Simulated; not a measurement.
Method: DFT PBE, scalar-relativistic, plane waves, PAW. All cells share a 420 eV cutoff and Γ-centred k meshes spaced at most about 0.3 Å⁻¹ (about 0.25 or finer for metals, 2π included). No spin polarisation.

These are static total energies at zero pressure.

Compare these two cells of Te2Mo2Pt, each relaxed at this level.

A.

```yaml
crystal:
  lattice:
    - [4.46444, 0.00000, 0.00000]
    - [-2.23222, 3.86632, 0.00000]
    - [0.00000, 0.00000, 7.64882]
  atoms:
    - { symbol: Te, position: [0.33333, 0.66667, 0.73276] }
    - { symbol: Te, position: [0.66667, 0.33333, 0.26724] }
    - { symbol: Mo, position: [0.33333, 0.66667, 0.08667] }
    - { symbol: Mo, position: [0.66667, 0.33333, 0.91333] }
    - { symbol: Pt, position: [0.00000, 0.00000, 0.00000] }
```

B.

```yaml
crystal:
  lattice:
    - [3.21257, 0.00000, 0.00000]
    - [-1.60629, 2.78217, 0.00000]
    - [0.00000, 0.00000, 12.46720]
  atoms:
    - { symbol: Te, position: [0.66667, 0.33333, 0.32549] }
    - { symbol: Te, position: [0.33333, 0.66667, 0.67451] }
    - { symbol: Mo, position: [0.33333, 0.66667, 0.16819] }
    - { symbol: Mo, position: [0.66667, 0.33333, 0.83181] }
    - { symbol: Pt, position: [0.00000, 0.00000, 0.00000] }
```

Task: Which form is favoured at zero pressure, and by what margin per atom?

Result: A is lower, by 107 meV/atom. A has space group P-3m1 (No. 164), 26.4 Å³/atom and no gap on its mesh; B has space group P-3m1 (No. 164), 22.3 Å³/atom and no gap. Counting Te atoms around Mo and Pt (those within 1.25 times the shortest such distance or 1.15 times the sum of covalent radii, 1.27 where that leaves under three; a plus sign parts nearer from farther groups; the shortest distance is added where it exceeds 1.18 times the sum of covalent radii), A has Mo 4, Pt 6 from 3.3 Å and B has Mo 3, Pt 6+6 from 4.5 Å. Even the lower one lies +0.11 eV/atom against the reference forms of the elements (uncorrected), so neither is stable at this level. In A, Te is surrounded by 1 Mo at 2.71 Å, 3 Mo at 2.92 Å and 3 Pt at 3.29 Å; Mo has 3 Pt at 2.66 Å, 1 Te at 2.71 Å, 3 Mo at 2.90 Å and 3 Te at 2.92 Å; Pt is surrounded by 6 Mo at 2.66 Å and 6 Te at 3.29 Å. In B, around Te lie 3 Mo at 2.70 Å and 6 Te at 3.21 Å; Mo is surrounded by 3 Te at 2.70 Å, 3 Pt at 2.80 Å and 6 Mo at 3.21 Å; Pt is surrounded by 6 Mo at 2.80 Å and 6 Pt at 3.21 Å. Both come from invented guesses. The lowest form computed isn't among them: it has space group P-6m2 (No. 187), 25.9 Å³/atom and lies 44 meV/atom below the best shown.

No dispersion correction is applied, so the spacing and binding between layers, chains or molecules are poorly described (P-3m1 at 26.4 Å³/atom, P-3m1 at 22.3 Å³/atom), and this can change margins and order among such cells. Spin–orbit coupling, which can matter for Pt and Te, is left out. Cells relaxed within their symmetry can be saddle points. Some candidate types were left out of the draw beforehand, so a known form may be missing.
